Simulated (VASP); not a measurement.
# NiO (F-43m) in VASP: further runs

One crystal, NiO, is run at these levels: PBE, RPBE; tasks: relaxation of cell and atoms, relaxation of the atoms.

All numbers are computed with VASP 6.6.1; they aren't measurements. Logs are shortened: lines on timing, memory, paths and dates and some standing lists are left out, and cuts for length are marked.

### 1 Starting point

It takes space group F-43m (No. 216, cubic). Conventional cell: a = 4.124 Å, b = 4.124 Å, c = 4.124 Å, α = 90.00°, β = 90.00°, γ = 90.00°. Around Ni (site symmetry -43m) lie 4 O at 1.79 Å. O (site symmetry -43m) is surrounded by 4 Ni at 1.79 Å.

The cell was built by a generator and needn't be a form met in nature.

### 2 Relaxation of cell and atoms, PBE, collinear spin, ferromagnetic start

File INCAR:

```
PREC = Accurate
ENCUT = 600
EDIFF = 1E-7
ISMEAR = 0
SIGMA = 0.05
LREAL = F
LASPH = T
NELM = 100
ALGO = Fast
ISIF = 3
LWAVE = F
LCHARG = F
ISPIN = 2
MAGMOM = 1 0
LORBIT = 11
LMAXMIX = 4
GGA = PE
IBRION = 2
NSW = 60
EDIFFG = -0.005
```

File KPOINTS:

```
Automatic mesh
0
Gamma
  11 11 11
```

File POSCAR:

```
NiO
1.0
    0.0000000000      2.0621708800      2.0621708800
    2.0621708800      0.0000000000      2.0621708800
    2.0621708800      2.0621708800      0.0000000000
Ni O
1 1
Direct
    0.0000000000      0.0000000000      0.0000000000
    0.7500000000      0.7500000000      0.7500000000
```

Potentials or basis: VASP PAW PBE potentials, release 64 (Ni, O).

The run is started by

```sh
$ cat potpaw_PBE.64/Ni/POTCAR potpaw_PBE.64/O/POTCAR > POTCAR
$ mpirun -np 1 vasp_std > vasp.out
```

OUTCAR:

```text
PREC = Accurate
   ENCUT = 600
   EDIFF = 1E-7
   ISMEAR = 0
   LREAL = F
   LASPH = T
   NELM = 100
   ISIF = 3
   ISPIN = 2
   LORBIT = 11
   GGA = PE
   IBRION = 2
   NSW = 60
   EDIFFG = -0.005

 ion  position               nearest neighbor table
   1  0.000  0.000  0.000-   2 1.79   2 1.79   2 1.79   2 1.79
   2  0.750  0.750  0.750-   1 1.79   1 1.79   1 1.79   1 1.79

  LATTYP: Found a face centered cubic cell.
 ALAT       =     4.1243417600

  Lattice vectors:

 A1 = (   0.0000000000,   2.0621708800,   2.0621708800)
 A2 = (   2.0621708800,   0.0000000000,   2.0621708800)
 A3 = (   2.0621708800,   2.0621708800,   0.0000000000)

Analysis of symmetry for initial positions (statically):
=====================================================================
 Subroutine PRICEL returns:
 Original cell was already a primitive cell.

 Routine SETGRP: Setting up the symmetry group for a
 face centered cubic supercell.

 Subroutine GETGRP returns: Found 24 space group operations
 (whereof 24 operations were pure point group operations)
 out of a pool of 48 trial point group operations.

The static configuration has the point symmetry T_d .

Analysis of symmetry for dynamics (positions and initial velocities):
=====================================================================
 Subroutine PRICEL returns:
 Original cell was already a primitive cell.

 Routine SETGRP: Setting up the symmetry group for a
 face centered cubic supercell.

 Subroutine GETGRP returns: Found 24 space group operations
 (whereof 24 operations were pure point group operations)
 out of a pool of 48 trial point group operations.

The dynamic configuration has the point symmetry T_d .

Analysis of structural, dynamic, and magnetic symmetry:
=====================================================================
 Subroutine PRICEL returns:
 Original cell was already a primitive cell.

 Routine SETGRP: Setting up the symmetry group for a
 face centered cubic supercell.

 Subroutine GETGRP returns: Found 24 space group operations
 (whereof 24 operations were pure point group operations)
 out of a pool of 48 trial point group operations.

The overall configuration has the point symmetry T_d .

 Subroutine INISYM returns: Found 24 space group operations
 (whereof 24 operations are pure point group operations),
 and found     1 'primitive' translations

----------------------------------------------------------------------------------------

                                     Primitive cell

  volume of cell :      17.5390

  direct lattice vectors                    reciprocal lattice vectors
     0.000000000  2.062170880  2.062170880    -0.242462933  0.242462933  0.242462933
     2.062170880  0.000000000  2.062170880     0.242462933 -0.242462933  0.242462933
     2.062170880  2.062170880  0.000000000     0.242462933  0.242462933 -0.242462933

  length of vectors
     2.916350026  2.916350026  2.916350026     0.419958119  0.419958119  0.419958119

  position of ions in fractional coordinates (direct lattice)
     0.000000000  0.000000000  0.000000000
     0.750000000  0.750000000  0.750000000

  ion indices of the primitive-cell ions
   primitive index   ion index
                 1           1
                 2           2

----------------------------------------------------------------------------------------

 KPOINTS: Automatic mesh

Automatic generation of k-mesh.
 Grid dimensions read from file:
 generate k-points for:   11   11   11

 Generating k-lattice:

[... 40 lines left out ...]
 -0.272727  0.181818  0.000000     24.000000
 -0.181818  0.181818  0.000000     12.000000
 [... further k-points ...]
   k-points           NKPTS =     56   k-points in BZ     NKDIM =     56   number of bands    NBANDS=     13
   number of dos      NEDOS =    301   number of ions     NIONS =      2
   total plane-waves  NPLWV =  13824
   dimension x,y,z NGX =    24 NGY =   24 NGZ =   24
   dimension x,y,z NGXF=    48 NGYF=   48 NGZF=   48
   ions per type =               1   1
   NGX,Y,Z   is equivalent  to a cutoff of  13.68, 13.68, 13.68 a.u.
   NGXF,Y,Z  is equivalent  to a cutoff of  27.36, 27.36, 27.36 a.u.
 SYSTEM =  unknown system
   PREC   = accura    normal or accurate (medium, high low for compatibility)
   ISTART =      0    job   : 0-new  1-cont  2-samecut
   ICHARG =      2    charge: 1-file 2-atom 10-const
   ISPIN  =      2    spin polarized calculation?
   LNONCOLLINEAR =      F non collinear calculations
   LSORBIT =      F    spin-orbit coupling
   LASPH  =      T    aspherical Exc in radial PAW
   ENCUT  =  600.0 eV  44.10 Ry    6.64 a.u.   5.82  5.82  5.82*2*pi/ulx,y,z
   NELM   =    100;   NELMIN=  2; NELMDL= -5     # of ELM steps
   EDIFF  = 0.1E-06   stopping-criterion for ELM
   LREAL  =      F    real-space projection
   EDIFFG = -.5E-02   stopping-criterion for IOM
   NSW    =     60    number of steps for IOM
   IBRION =      2    ionic relax: 0-MD 1-quasi-New 2-CG
   NFREE  =      1    steps in history (QN), initial steepest desc. (CG)
   ISIF   =      3    stress and relaxation
   ISYM   =      2    0-nonsym 1-usesym 2-fastsym
   POTIM  = 0.5000    time-step for ionic-motion
   TEBEG  =    0.0;   TEEND  =   0.0 temperature during run
   PSTRESS=    0.0 pullay stress
   NELECT =      16.0000    total number of electrons
   NUPDOWN=      -1.0000    fix difference up-down
   EMIN   =  10.00;   EMAX   =-10.00  energy-range for DOS
   EFERMI =   0.00;   METHOD = LEGACY
   ISMEAR =     0;   SIGMA  =   0.05  broadening in eV -4-tet -1-fermi 0-gaus
   EFERMI_NEDOS =   21; number of points for ismear=-14 and -15
   IALGO  =     68    algorithm
   IMIX   =      4    mixing-type and parameters
     AMIX     =   0.40;   BMIX     =  1.00
     AMIX_MAG =   1.60;   BMIX_MAG =  1.00
  volume/ion in A,a.u.               =       8.77        59.18
  Fermi-wavevector in a.u.,A,eV,Ry     =   1.587743  3.000399 34.299301  2.520927
  Thomas-Fermi vector in A             =   2.686853
   LORBIT       =     11    0 simple, 1 ext, 2 COOP (PROOUT), +10 PAW based schemes
   GGA     = PE    functional components
   LHFCALC =     F    Hartree Fock is set to
   AEXX    =    0.0000 exact exchange contribution
   IVDW    =     0    specifies the selected vdW correction
   LEPSILON=     F    determine dielectric tensor
   LRPA    =     F    only Hartree local field effects (RPA)
 conjugate gradient relaxation of ions
 spin polarized calculation
 RMM-DIIS sequential band-by-band and
 Gauss-broadening in eV      SIGMA  =   0.05
  energy-cutoff  :      600.00
  volume of cell :       17.54
 maximum number of plane-waves:       596
   NGX = 11   NGY = 11   NGZ = 11

--------------------------------------- Ionic step        1  -------------------------------------------

 number of electron      15.9999989 magnetization       0.9902722

 Free energy of the ion-electron system (eV)
  ---------------------------------------------------
  ext. energy  EPLUGINS =         0.00000000
  ---------------------------------------------------
  free energy    TOTEN  =       -10.83841638 eV

  energy without entropy =      -10.83630558  energy(sigma->0) =      -10.83736098

------------------------ aborting loop because EDIFF is reached ----------------------------------------

  FORCE on cell =-STRESS in cart. coord.  units (eV):
  Direction    XX          YY          ZZ          XY          YZ          ZX
  --------------------------------------------------------------------------------------
  -------------------------------------------------------------------------------------
  Total        6.5742046      6.5742046      6.5742046      0.0000000      0.0000000      0.0000000
  in kB      600.5509464    600.5509464    600.5509464      0.0000000      0.0000000      0.0000000
  external PRESSURE =     600.5509464 kB  Pullay stress =       0.0000000 kB
[... 23 lines left out ...]
--------------------------------------- Ionic step        2  -------------------------------------------

 number of electron      15.9999993 magnetization       2.0002427

 E-fermi :   3.5032     XC(G=0): -10.2076

 val. band max:        3.5001576021   @ k =  -0.4545   0.4545   0.0000
 cond. band min:       3.5038710728   @ k =  -0.4545   0.3636   0.0000
 fundamental gap:      0.0037134707
 Fermi energy:         3.5032221168

 spin component 1

 k-point     1 :       0.0000    0.0000    0.0000
  band No.  band energies     occupation
      1     -15.1517      1.00000
      2      -1.4167      1.00000
      3      -1.4167      1.00000
      4      -1.4167      1.00000
      5       1.3378      1.00000
      6       1.3378      1.00000
      7       3.3123      1.00000
      8       3.3123      1.00000
      9       3.3123      1.00000
     10       3.6862      0.00000
     11      16.4630      0.00000
     12      16.4630      0.00000
[... 822 lines left out ...]
  FREE ENERGIE OF THE ION-ELECTRON SYSTEM (eV)
  ---------------------------------------------------
  free  energy   TOTEN  =       -11.5910607700 eV

  energy  without entropy=      -11.5888457908  energy(sigma->0) =      -11.58995328

[... ionic steps 4 to 15 ...]

--------------------------------------- Ionic step       16  -------------------------------------------

 number of electron      16.0000007 magnetization       1.9315949

------------------------ aborting loop because EDIFF is reached ----------------------------------------
[... 67 lines left out ...]
--------------------------------------- Ionic step       18  -------------------------------------------

 number of electron      16.0000006 magnetization       1.9334297

 Free energy of the ion-electron system (eV)
  ---------------------------------------------------
  ext. energy  EPLUGINS =         0.00000000
  ---------------------------------------------------
  free energy    TOTEN  =       -11.59107102 eV

  energy without entropy =      -11.58885168  energy(sigma->0) =      -11.58996135

 E-fermi :   5.5712     XC(G=0): -11.2249

 val. band max:        5.5667115254   @ k =  -0.2727   0.2727   0.0000
 cond. band min:       5.5750770929   @ k =  -0.4545   0.3636   0.0000
 fundamental gap:      0.0083655675
 Fermi energy:         5.5712295862

 spin component 1

 k-point     1 :       0.0000    0.0000    0.0000
  band No.  band energies     occupation
      1     -14.3722      1.00000
      2      -0.4112      1.00000
      3      -0.4112      1.00000
      4      -0.4112      1.00000
      5       3.1414      1.00000
      6       3.1414      1.00000
      7       5.7234      0.00001
      8       5.7234      0.00001
      9       5.7234      0.00001
     10       6.0111      0.00000
     11      19.8384      0.00000
     12      19.8384      0.00000
[... 786 lines left out ...]
  FREE ENERGIE OF THE ION-ELECTRON SYSTEM (eV)
  ---------------------------------------------------
  free  energy   TOTEN  =       -11.5910710228 eV

  energy  without entropy=      -11.5888516835  energy(sigma->0) =      -11.58996135

 reached required accuracy - stopping structural energy minimisation

 total charge

# of ion       s       p       d       tot
------------------------------------------
    1        0.379   0.477   8.239   9.096
    2        1.557   3.417   0.000   4.974
--------------------------------------------------
tot          1.936   3.894   8.239  14.070

 magnetization (x)

# of ion       s       p       d       tot
------------------------------------------
    1        0.004   0.039   1.467   1.510
    2        0.017   0.350   0.000   0.366
--------------------------------------------------
tot          0.020   0.389   1.467   1.876
```

Wall time 7.1 min (1 thread of AMD EPYC 7R43 (Zen 3), shared host); peak memory 0.13 GiB.

What came out:

| Quantity | Value |
| --- | --- |
| Free energy | -11.5911 eV |
| Relaxed volume | 11.27 Å³/atom |
| Relaxed cell | a = 3.171 Å, b = 3.171 Å, c = 3.171 Å, α = 60.00°, β = 60.00°, γ = 60.00° |
| Space group after relaxing (to 0.05 Å) | F-43m (No. 216) |
| Energy gained by relaxing | 376.3 meV/atom |
| Ionic steps | 18 |
| Pressure after relaxing | 0.0 GPa |
| Band gap on the k mesh | none (metal or under the smearing width) |
| Net moment | 1.93 μB per cell |
| Site moments | Ni +1.51; O +0.37 μB |
| Valence electrons inside the program's atomic spheres | Ni 9.10; O 4.97 |

The path:
```csv
step,energy change (eV),largest force (eV/Å),pressure (GPa),volume (Å³)
1,0.0000,0.0000,60.06,17.54
2,-0.4170,0.0000,-19.52,27.28
3,-0.7526,0.0000,-0.15,22.56
4,-0.7525,0.0000,0.59,22.45
5,-0.7525,0.0000,0.55,22.45
6,-0.7525,0.0000,0.52,22.46
7,-0.7525,0.0000,0.55,22.46
8,-0.7525,0.0000,0.52,22.46
9,-0.7525,0.0000,0.50,22.46
10,-0.7525,0.0000,0.48,22.46
11,-0.7525,0.0000,0.54,22.46
12,-0.7525,0.0000,0.50,22.46
13,-0.7525,0.0000,0.49,22.46
14,-0.7526,0.0000,0.44,22.47
15,-0.7526,0.0000,0.36,22.48
16,-0.7526,0.0000,0.19,22.51
17,-0.7526,0.0000,-0.14,22.56
18,-0.7527,0.0000,0.00,22.54
```

Final structure:
```
Ni O
1.0
     0.00000    2.24195    2.24195
     2.24195    0.00000    2.24195
     2.24195    2.24195    0.00000
Ni O
1 1
Direct
  0.00000 0.00000 0.00000
  0.75000 0.75000 0.75000
```

Caveat: the volume moved by over 15 % at a fixed basis, so the end points are rough; a cell with one magnetic atom can't hold antiferromagnetic order, which such compounds often take; semilocal functionals often make such compounds metallic where correlation or magnetic order opens a gap, which also shifts bond lengths.

### 3 Relaxation of the atoms, RPBE, collinear spin, ferromagnetic start

File INCAR:

```
ALGO = Normal
EDIFF = 1E-7
EDIFFG = -0.02
ENCUT = 520
GGA = RP
IBRION = 2
ISIF = 2
ISMEAR = 0
ISPIN = 2
LASPH = True
LCHARG = False
LMAXMIX = 4
LORBIT = 11
LREAL = False
LWAVE = False
MAGMOM = 1 0
NELM = 100
NSW = 40
PREC = Accurate
SIGMA = 0.05
```

File KPOINTS:

```
k-points
0
Gamma
  11 11 11
```

POSCAR is that of step 2.

Potentials or basis: VASP PAW PBE potentials, release 64 (Ni, O).

The run is started by

```sh
$ cat potpaw_PBE.64/Ni/POTCAR potpaw_PBE.64/O/POTCAR > POTCAR
$ mpirun -np 1 vasp_std > vasp.out
```

Run time: 50 s. Hardware: 1 thread of AMD EPYC 7R43 (Zen 3), shared host; peak memory 0.12 GiB.

The run converged. Its results:

```yaml
Free_energy: -9.7761 eV
Pressure_after_relaxing: 68.1 GPa
Band_gap_on_the_k_mesh: none (metal or under the smearing width)
Net_moment: 1.19 μB per cell
Site_moments: Ni +0.94; O +0.22 μB
Valence_electrons_inside_the_program's_atomic_spheres: Ni 9.74; O 5.12
```

Final structure:
```
Ni O
1.0
     0.00000    2.06217    2.06217
     2.06217    0.00000    2.06217
     2.06217    2.06217    0.00000
Ni O
1 1
Direct
  0.00000 0.00000 0.00000
  0.75000 0.75000 0.75000
```

Levels at points of the mesh, in eV from the Fermi level:
Spin up:
```csv
k point,band 6,band 7,band 8,band 9,band 10,band 11,band 12,band 13
"(0.00, 0.00, 0.00)",-2.77,0.87,0.92,0.92,0.92,16.17,16.17,16.17
```
Spin down:
```
           k point  band 5  band 6  band 7  band 8  band 9  band 10
(0.00, 0.00, 0.00)   -2.04   -2.04    1.04    1.96    1.96     1.96
```

Caveat: the relaxation stopped at its first step, so nothing moved; the pressure on the cell as given is tens of GPa; the PAW data sets were made with another functional, which shifts forces and pressure a little; a cell with one magnetic atom can't hold antiferromagnetic order, which such compounds often take; semilocal functionals often make such compounds metallic where correlation or magnetic order opens a gap, which also shifts bond lengths. With open d or f shells a metallic result of RPBE can be an artefact of self-interaction; +U or a hybrid may open a gap.
